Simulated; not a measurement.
**ScPd3 in the AuCu3-type structure**

**The experiment.** The Crystallography Open Database holds a cell as deposited of cubic ScPd3 (space group Pm-3m), temperature not stated (1980): a = 3.982 Å, 15.79 Å³/atom.

Computed with an electronic-structure code (plane waves, PAW, 420 eV cutoff): PBE, scalar-relativistic, no spin polarisation, Γ-centred 8×8×8 mesh, 0.05 eV Gaussian smearing. The datasets are the program's generated set soft_2.

```yaml
crystal:
  lattice:
    - [4.00651, 0.00000, 0.00000]
    - [0.00000, 4.00651, 0.00000]
    - [0.00000, 0.00000, 4.00651]
  atoms:
    - { symbol: Sc, position: [0.00000, 0.00000, 0.00000] }
    - { symbol: Pd, position: [0.00000, 0.50000, 0.50000] }
    - { symbol: Pd, position: [0.50000, 0.50000, 0.00000] }
    - { symbol: Pd, position: [0.50000, 0.00000, 0.50000] }
```

The start was a prototype's sites filled with these elements; the Crystallography Open Database holds the compound in this structure.

The geometry was relaxed with PBE and stays fixed; the gap of the first row includes a band path, the others are on their meshes. A negative pressure means that the level wants a smaller cell.

| level | k-mesh | gap (eV) | P (GPa) | rough cost (core-min) |
| --- | --- | --- | --- | --- |
| PBE | 8×8×8 | metal | 0.0 | – |
| PBE with spin–orbit coupling | 8×8×8 | metal | 0.0 | 1.1 |
| r²SCAN | 8×8×8, 500 eV | metal | -3.8 | 0.27 |

(1) What do the gap and the pressure become under PBEsol (8×8×8)?

(2) What do the gap and the pressure become under LDA (8×8×8)?

Answers:

(1) Gap zero (metallic), pressure -7.3 GPa; cost roughly 5 core-seconds.

(2) Gap zero (metallic), pressure -12.1 GPa; cost about 5 core-seconds.

**Why the levels differ.**

To first order a pressure P at this geometry moves the equilibrium volume by ΔV/V ≈ P/B0, with B0 = 146 GPa from PBE's equation of state: r²SCAN −3.79/145.9 = −2.6 %, about 15.7 Å³/atom; PBEsol −7.27/145.9 = −5.0 %, about 15.3 Å³/atom; LDA −12.15/145.9 = −8.3 %, about 14.7 Å³/atom (from 16.08). These are estimates, not relaxations, and those over 6 % overshoot where the cell shrinks, since it stiffens.

The database's cell has 15.79 Å³/atom; among these estimates r²SCAN comes closest.

The pressures rise from LDA over PBEsol to PBE. The gradient terms favour an uneven density and so weaken the binding; PBEsol's are smaller than PBE's, and LDA has none.

**Comparison.** The computed cell (4.007 Å, 16.08 Å³/atom) differs from the database's by +1.9 % in volume, about +0.6 % in length. PBE usually overestimates volumes by a few per cent.

Pressures are a third of the stress tensor's trace; costs are rough, on shared cores (Arm Neoverse V1).
